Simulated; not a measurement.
Computed with DFT PBE, scalar-relativistic, plane waves, PAW. All cells share a 420 eV cutoff and Γ-centred k meshes spaced at most about 0.3 Å⁻¹ (about 0.25 or finer for metals, 2π included). No spin polarisation.

Each guess is relaxed in cell and atoms at zero pressure, on a coarse mesh first where it starts far from rest and then on a converged one. The steps can't lower the symmetry of the start, but it can rise. Energies are static (0 K, no zero-point motion).

Two unrelaxed guesses for In₄BiF:

Guess 1.

```
CELL_PARAMETERS angstrom
3.06430 -4.91715 0.00000
3.06430 4.91715 0.00000
0.00000 0.00000 4.71419
ATOMIC_POSITIONS crystal
In 0.34193 0.65807 0.00000
In 0.65807 0.34193 0.00000
In 0.50000 0.00000 0.50000
In 0.00000 0.50000 0.50000
Bi 0.50000 0.50000 0.50000
F 0.00000 0.00000 0.00000
```

Guess 2.

```
CELL_PARAMETERS angstrom
6.00939 0.00000 0.00000
-3.00469 5.20428 0.00000
0.00000 0.00000 4.79560
ATOMIC_POSITIONS crystal
In 0.33333 0.66667 0.00000
In 0.66443 0.83221 0.50000
In 0.16779 0.83221 0.50000
In 0.16779 0.33557 0.50000
Bi 0.00000 0.00000 0.00000
F 0.66667 0.33333 0.00000
```

**Question.** Where do they end, and which end is lower?

**Answer.** Guess 1 ends lower, by 197 meV/atom. Guess 1: Cmmm at 23.7 Å³/atom → Cmmm at 31.7 Å³/atom; Guess 2: P-6m2 at 25.0 Å³/atom → P-6m2 at 28.8 Å³/atom. The shortest distance is 2.20 Å (In–F) in the end of guess 1 and 2.94 Å (In–In) in the end of guess 2. End of guess 1. Conventional cell: a = 6.320 Å, b = 10.585 Å, c = 5.685 Å. In on a site of symmetry m2m has 1 F at 2.20 Å and 6 In at 3.28 Å; around Bi lie 4 In at 3.08 Å; F is surrounded by 2 In at 2.20 Å; 1 more site not described. End of guess 2. Conventional cell: a = 5.899 Å, c = 5.738 Å. In on a site of symmetry -6m2 has 6 In at 3.33 Å, 3 F at 3.41 Å and 3 Bi at 3.41 Å; Bi is surrounded by 9 In at 3.34–3.41 Å and 3 F at 3.41 Å; F has 3 In at 3.41 Å and 3 Bi at 3.41 Å (long against the sum of covalent radii); 1 more site not described.

Ends held by symmetry can be saddle points. These runs have no spin–orbit coupling, which can matter for Bi.
